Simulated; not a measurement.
Computed with DFT PBE, scalar-relativistic, plane waves, PAW. All cells share a 420 eV cutoff and Γ-centred k meshes spaced at most about 0.3 Å⁻¹ (about 0.25 or finer for metals, 2π included). No spin polarisation.

All energies are static (0 K, no zero-point motion).

Problem. Which of these relaxed structures of Ta2Al3Sn is the lowest in energy?
A.

Space group P6/mmm (No. 191). a = 5.263 Å, b = 5.263 Å, c = 4.763 Å, α = 90.00°, β = 90.00°, γ = 120.00°
| atom | site | symmetry | x | y | z |
| --- | --- | --- | --- | --- | --- |
| Ta | 2c | -6m2 | 0.3333 | 0.6667 | 0.0000 |
| Al | 3g | mmm | 0.5000 | 0.0000 | 0.5000 |
| Sn | 1a | 6/mmm | 0.0000 | 0.0000 | 0.0000 |

B.

Space group P-62m (No. 189). a = 5.108 Å, b = 5.108 Å, c = 4.813 Å, α = 90.00°, β = 90.00°, γ = 120.00°
| atom | site | symmetry | x | y | z |
| --- | --- | --- | --- | --- | --- |
| Ta | 2d | -6.. | 0.3333 | 0.6667 | 0.5000 |
| Al | 3f | m2m | 0.3752 | 0.0000 | 0.0000 |
| Sn | 1b | -62m | 0.0000 | 0.0000 | 0.5000 |

C.

Space group P6/mmm (No. 191). a = 5.003 Å, b = 5.003 Å, c = 5.590 Å, α = 90.00°, β = 90.00°, γ = 120.00°
```csv
atom,site,symmetry,x,y,z
Ta,2d,-6m2,0.3333,0.6667,0.5000
Al,2c,-6m2,0.3333,0.6667,0.0000
Al,1a,6/mmm,0.0000,0.0000,0.0000
Sn,1b,6/mmm,0.0000,0.0000,0.5000
```

D.

Space group Amm2 (No. 38). a = 4.829 Å, b = 8.860 Å, c = 5.016 Å, α = 90.00°, β = 90.00°, γ = 90.00°
```csv
atom,site,symmetry,x,y,z
Ta,4d,m..,0.0000,0.3300,0.1683
Al,4e,m..,0.5000,0.1731,0.0006
Al,2a,mm2,0.0000,0.0000,0.1556
Sn,2b,mm2,0.5000,0.0000,0.5066
```

E.

Space group P-4m2 (No. 115). a = 3.901 Å, b = 3.901 Å, c = 7.171 Å, α = 90.00°, β = 90.00°, γ = 90.00°
```json
{"atom": "Ta", "site": "2g", "symmetry": "2mm.", "x": "0.5000", "y": "0.0000", "z": "0.3108"}
{"atom": "Al", "site": "1a", "symmetry": "-4m2", "x": "0.0000", "y": "0.0000", "z": "0.0000"}
{"atom": "Al", "site": "2g", "symmetry": "2mm.", "x": "0.5000", "y": "0.0000", "z": "0.6822"}
{"atom": "Sn", "site": "1b", "symmetry": "-4m2", "x": "0.5000", "y": "0.5000", "z": "0.0000"}
```

Solution. D. The next of these, B, lies 13 meV/atom higher. Counting all near atoms (those within 1.25 times the shortest distance at each site; a plus sign parts nearer from farther groups; a slash parts the counts of unlike sites): D has Ta 12, Al 12, Sn 12; B has Ta 12, Al 12, Sn 12; A has Ta 12, Al 8, Sn 6+12; E has Ta 9, Al 9/12, Sn 12; C has Ta 8, Al 8, Sn 8. Origin: A, C and E, invented; B and D, each invented, then shaken at random and relaxed again. Shaken at random and relaxed again, A falls into B, 14 meV/atom lower, so it is a saddle point or a shallow minimum.

For metals, differences of a few meV/atom aren't resolved. Spin–orbit coupling, which can matter for Ta, is left out. Cells without such a test can be saddle points. Some types were kept out of the candidates beforehand, so the set may lack a known form.
